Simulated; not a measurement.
Structures of In3F2: which is lowest?

Plane-wave DFT with scalar-relativistic PAW potentials, cutoff 420 eV, Γ-centred meshes chosen by cell and gap, Gaussian smearing with energies taken to zero width. Every cell was relaxed (cell and atoms) in a run of its own, within the symmetry of its start. Functional: PBE.

Relaxed structures (starts from databases or built by putting these elements on another compound's sites):
A. R-3c, 10 atoms in the computed cell, a = 5.980 Å, c = 21.695 Å; sites (symmetry × multiplicity) In .2 × 18, F 3. × 12; start: built
B. Pn-3m, 10 atoms in the computed cell, a = 6.403 Å; sites (symmetry × multiplicity) In -42.m × 6, F .-3m × 4; start: built

Task: Rank them by energy. Could pressure change the order?

Result:
| structure | group | E − E(lowest) (meV/atom) | V (Å³/atom) | gap on mesh (eV) |
| --- | --- | --- | --- | --- |
| A | R-3c | 0.0 | 22.39 | 0.00 |
| B | Pn-3m | 159 | 26.25 | 0.00 |

A is lowest, 159 meV/atom under B. The lowest is also the densest of these, so pressure wouldn't bring one of the others in at first order. Other structures may lie lower than all of these, and vibrations aren't counted.

Spin polarisation was left out, and a magnetic state may lie lower.

Of two timed runs behind this (PBE cell relaxation; inputs of 10 atoms), the shorter took 53 s of wall time and the longer 2.2 min, on one thread of Intel Xeon 6975P-C (Granite Rapids). Launch command: `dft run input.yaml --threads 1 --pin off --max-ram 2560MiB --backend cpu --events-out ev --progress --plain --runs-dir out`. The hosts were shared with other jobs. The program was a development build.
